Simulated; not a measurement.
GaSb built on the zincblende prototype, relaxed with r2SCAN, was run in a PAW code under altered settings. All numbers are computed, without spin polarisation but where a row says otherwise.

```
Ga Sb
1.0
     0.00000    3.06588    3.06588
     3.06588    0.00000    3.06588
     3.06588    3.06588    0.00000
Ga Sb
1 1
Direct
  0.00000 0.00000 0.00000
  0.25000 0.25000 0.25000
```

The base run's other keys:
```yaml
kpoints:
  mp_grid: { grid: [4, 4, 4] }
hamiltonian:
  xc: hse06
scf:
  occupations: { method: fermi_dirac, width: 0.02 }
  n_extra_bands: 4
```

It takes 15 iterations with 1139 plane waves at 420 eV and 8 k points, and leaves a mean stress of +0.41 GPa. The gap over this mesh is 0.827 eV.

Outcomes, with energy and stress as changes against the base:
```
                                 setting    outcome  ΔF (meV/atom)  Δ mean stress (GPa)  gap on the mesh (eV)  iterations
   PBE hybrid, exx coeff 0.1, unscreened  converged              –                 +0.9                 0.549          17
  PBE hybrid, exx coeff -0.2, unscreened    refused              –                    –                     –           –
PBE hybrid, exx coeff 0.1, omega 0.3 1/Å  converged              –                 +1.1                 0.242          16
```
A dash marks a value that wasn't obtained or can't be compared. Stress is positive in compression.

- PBE hybrid, exx coeff 0.1, unscreened. That is 10 % exact exchange, at all ranges, against HSE06's 25 % screened at 0.208 1/Å. The mean stress moves by +0.9 GPa and the gap on the mesh by -0.278 eV (to 0.549). Totals of different functionals aren't comparable.
- PBE hybrid, exx coeff -0.2, unscreened. The input is refused before any iteration. Error: invalid value for `hamiltonian.xc.exx.coeff`: must be finite and in (0, 1]; got -0.2
- PBE hybrid, exx coeff 0.1, omega 0.3 1/Å. That is 10 % exact exchange, screened with ω = 0.3 1/Å, against HSE06's 25 % screened at 0.208 1/Å. The mean stress moves by +1.1 GPa and the gap on the mesh by -0.585 eV (to 0.242). Totals of different functionals aren't comparable.

No spin-orbit coupling is included; it can move band edges with weight on the heavy atoms by tenths of an eV.

The program warns that its thresholds are loose for a hybrid's stress.

The meshes of the hybrids are coarse, so their gaps aren't converged to the digits shown.
